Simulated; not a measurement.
**Energy ranking of TaSi5 structures**

Computed with DFT PBE, scalar-relativistic, plane waves, PAW. All cells share a 420 eV cutoff and Γ-centred k meshes spaced at most about 0.3 Å⁻¹ (about 0.25 or finer for metals, 2π included). No spin polarisation.

Energies over the elements count from the elements' standard structures at the same level, with no fitted energy shifts.

Temperature and zero-point effects are left out. The comparison covers the computed candidates alone. These runs have no spin–orbit coupling, which can matter for Ta.

Invented guesses were relaxed alike, and ends that match in structure were merged. ΔE counts from the first row. Coordination counts Si atoms around Ta (those within 1.25 times the shortest such distance or 1.15 times the sum of covalent radii, 1.27 where that leaves under three; a plus sign parts nearer from farther groups). The ends were matched against large subsets of the Crystallography Open Database and the Materials Project, so a missing match doesn't prove that a structure is unreported.

```
#                                        reached from     type and space group  atoms  Å³/atom  coordination  ΔE (meV/atom)  gap on mesh (eV)  in databases
1  a relaxed cell, shaken at random and relaxed again               Cm (No. 8)      6     15.1         Ta 12              0              0.00      no match
2                                         random cell         P6/mmm (No. 191)      6     14.8       Ta 2+12             92              0.00      no match
3                                  HoCu5 type (F-43m)          F-43m (No. 216)      6     14.3         Ta 16            205              0.00      no match
4                                  Mg5Cd type (P-6m2)          P-6m2 (No. 187)      6     15.4          Ta 6            239              0.00      no match
5                                 CeCo5 type (P6/mmm)  CaCu5, P6/mmm (No. 191)      6     15.1       Ta 6+12            433              0.00      no match
```

The lowest: Space group Cm (No. 8), monoclinic, a = 4.802 Å, b = 7.767 Å, c = 4.898 Å, β = 97.1°. Around Ta lie 8 Si at 2.60–2.73 Å and 4 Si at 2.94–3.01 Å; Si on a site of symmetry 1 is surrounded by 6 Si at 2.48–2.58 Å, 1 Ta at 2.67 Å, 1 Ta at 2.94 Å, 1 Si at 3.00 Å, 1 Si at 3.16 Å and 1 Si at 3.35 Å; Si on a second site of symmetry 1 is surrounded by 6 Si at 2.48–2.83 Å, 2 Ta at 2.73 Å, 1 Ta at 3.01 Å and 2 Si at 3.10–3.16 Å; around Si on a site of symmetry m lie 4 Si at 2.57–2.58 Å, 2 Ta at 2.60–2.67 Å, 2 Si at 2.83 Å and 2 Si at 3.10 Å. Its energy over the elements is +0.10 eV/atom. A positive value: parting into the elements would lower its energy. An observed structure of this formula, if there is one, may be missing.

```xyz
6
Lattice="2.4010 -3.8837 0.0000 2.4010 3.8837 0.0000 -0.6049 0.0000 4.8605" Properties=species:S:1:pos:R:3 pbc="T T T"
Ta    4.3295    0.0000    0.2114
Si    2.1229   -1.4986    3.5512
Si    2.0939   -1.3038    1.0787
Si    2.0939    1.3038    1.0787
Si    2.1229    1.4986    3.5512
Si    0.1942    0.0000    2.7205
```

The second: Space group P6/mmm (No. 191), hexagonal, a = 4.499 Å, c = 5.063 Å. Ta has 2 Si at 2.53 Å and 12 Si at 2.88 Å; Si on a site of symmetry 3m is surrounded by 5 Si at 2.51–2.60 Å, 3 Ta at 2.88 Å and 3 Si at 2.89 Å; Si on a site of symmetry 6/mmm has 2 Ta at 2.53 Å and 12 Si at 2.89 Å. Counting Si atoms around Ta, the first has Ta 12 and the second has Ta 2+12. The first and the second both hold Si–Si bonds in all directions. Shaken at random and relaxed again, row 2 falls into row 1, 92 meV/atom lower, so it is a saddle point or a shallow minimum. Cells without such a test can be saddle points.

```cif
data_structure
_symmetry_space_group_name_H-M 'P 1'
_symmetry_Int_Tables_number 1
_cell_length_a 4.4987
_cell_length_b 4.4987
_cell_length_c 5.0626
_cell_angle_alpha 90.000
_cell_angle_beta 90.000
_cell_angle_gamma 120.000
_cell_volume 88.73
loop_
_atom_site_label
_atom_site_type_symbol
_atom_site_fract_x
_atom_site_fract_y
_atom_site_fract_z
_atom_site_occupancy
Ta1 Ta 0.00000 0.00000 0.00000 1
Si1 Si 0.33333 0.66667 0.75214 1
Si2 Si 0.33333 0.66667 0.24786 1
Si3 Si 0.66667 0.33333 0.24786 1
Si4 Si 0.66667 0.33333 0.75214 1
Si5 Si 0.00000 0.00000 0.50000 1
```

Some structure types and database cells were kept out of the candidates from the start, so a known form may be missing.
